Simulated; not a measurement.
Theory: DFT PBE, scalar-relativistic, plane waves, PAW. All cells share a 420 eV cutoff and Γ-centred k meshes spaced about 0.3 Å⁻¹ or finer (0.25 for metals, 2π included). No spin polarisation.

Temperature and zero-point effects are left out.

Two relaxed structures of CdO3:

A.

```
CELL_PARAMETERS angstrom
4.34895 0.00000 0.00000
0.00000 3.85724 0.00000
-1.88233 0.00000 7.40950
ATOMIC_POSITIONS crystal
Cd 0.70650 0.75000 0.40242
Cd 0.29350 0.25000 0.59758
O 0.52566 0.25000 0.11630
O 0.29135 0.25000 0.98683
O 0.22253 0.75000 0.43916
O 0.47434 0.75000 0.88370
O 0.70865 0.75000 0.01317
O 0.77747 0.25000 0.56084
```

B.

```
CELL_PARAMETERS angstrom
3.28178 0.00000 0.00000
0.00000 3.28178 0.00000
0.00000 0.00000 10.83436
ATOMIC_POSITIONS crystal
Cd 0.00000 0.50000 0.88708
Cd 0.50000 0.00000 0.11292
O 0.50000 0.00000 0.44394
O 0.50000 0.00000 0.55615
O 0.00000 0.50000 0.55606
O 0.00000 0.50000 0.44385
O 0.50000 0.00000 0.88937
O 0.00000 0.50000 0.11063
```

Task: Which would you expect to be lower, and how large is the difference?

Result: B is lower, by 31 meV/atom. A has space group P2_1/m (No. 11), 15.5 Å³/atom and no gap on its mesh; B has space group P4/nmm (No. 129), 14.6 Å³/atom and no gap. Counting O atoms around Cd (those within 1.25 times the shortest such distance or 1.15 times the sum of covalent radii), A has Cd 4 and B has Cd 5. A and B both hold O–O pairs. In A, Cd is surrounded by 4 O at 2.19–2.26 Å; O on its first site has 1 O at 1.23 Å; O on its second site has 1 O at 1.23 Å; 1 more site not described. In B, Cd is surrounded by 5 O at 2.32–2.42 Å; O on its first site is surrounded by 1 O at 1.22 Å; O on its second site has 1 O at 1.22 Å; 1 more site not described. Both come from trial cells of a structure search, whose lowest cell (P1, 15.1 Å³/atom) lies 23 meV/atom below the lower of the two.

No dispersion correction is applied, so the spacing and binding between layers, chains or molecules are poorly described (P2_1/m, P4/nmm), and this can change margins and order among such cells. The zero gap of P4/nmm may come from the functional, which often closes small gaps, or the cell may be a true semimetal. Trial moments fell under 0.15 μB along the way in P2_1/m and P4/nmm; another start might hold them. B has imaginary phonons (to 489i cm⁻¹), so it is a saddle point at this level. Other cells relaxed within their symmetry can be saddle points. Some types were kept out of the candidates beforehand, so the set may lack a known form.

Cost: one of the runs behind this, the PBE phonon run, took 16 min of wall time on 3 threads of Intel Xeon Platinum 8259CL (Skylake/Cascade Lake), with a peak memory of 2.1 GiB. Launch command: `dft run input.yaml --threads 3 --pin off --max-ram 7680MiB --backend cpu --events-out ev --progress --plain --runs-dir out`. The host was shared, so the time is rough. The program was a development build.
